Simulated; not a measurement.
## Surface calculation: rocksalt HfB (100), 2 layers

The slab is cut from the rocksalt crystal, which needn't be the stable phase, as relaxed on PAW files (14.04 Å³/atom), with 16 Å of vacuum and a dipole correction:

```
CELL_PARAMETERS angstrom
3.41151 0.00000 0.00000
0.00000 3.41151 0.00000
0.00000 0.00000 18.41230
ATOMIC_POSITIONS crystal
Hf 0.00000 0.00000 0.43449
B 0.50000 0.50000 0.43449
Hf 0.50000 0.50000 0.56551
B 0.00000 0.00000 0.56551
```

Computed with an electronic-structure code; functional r²SCAN, scalar-relativistic. Settings: a Γ-centred 12×12×1 k mesh, Fermi–Dirac smearing of 0.05 eV, no spin polarisation. Methods: LAPW: all electrons, basis error target 1 meV/atom; PAW: frozen-core files, cutoff 500 eV.

The bulk energy comes from a cell in the slab's orientation on a 12×12×9 mesh. The surface energy is (E(slab) − N·E(bulk))/2A at zero smearing, the mean of both faces; thin slabs carry quantum-size effects.

Spin–orbit coupling is left out, which matters for the heavy atoms. The PAW files were made under PBE.

Task: As cut, the LAPW slab lies 3.064 eV above 4 atoms of bulk. What surface energy is that?

Result: Over two faces of 11.64 Å² it is 131.6 meV/Å², and times 16.02 J/m² per eV/Å² that gives γ = 2.109 J/m².

Task: What do relaxation and the other method give, and what work function comes out?

Result: 

```
method  γ as cut (J/m²)  γ relaxed (J/m²)  Φ as cut (eV)  Φ relaxed (eV)
  LAPW            2.109             2.074           4.48            4.78
   PAW            2.108             2.073           4.48            4.78
```

Task: How do the spacings between the planes relax?

Result: From the bottom face up: d12 -1.0 % of 2.412 Å. The outer plane rumples by 0.102 Å.

Task: A field of 0.5 V/Å is applied along the normal, atoms held. What follows?

Result: LAPW finds an induced dipole of 0.1873 e·Å a cell (PAW 0.1872), that is 5.82 Å for 4πα over the area, against 2.49 Å between the outer atoms.

Task: What changes if the vacuum is set to 22 Å?

Result: LAPW then gives: no gap, work function 4.78 eV; PAW: no gap, work function 4.78 eV.

Cost: 10 timed runs behind this (inputs of 4 atoms) took 26 s to 4.2 min of wall time each (median 86 s), on one thread of Intel Xeon Platinum 8488C (Sapphire Rapids). Launch command: `dft run input.yaml --threads 1 --pin off --max-ram 3584MiB --backend cpu --events-out ev --progress --plain --runs-dir out`. The hosts were shared, and the program was a development build.
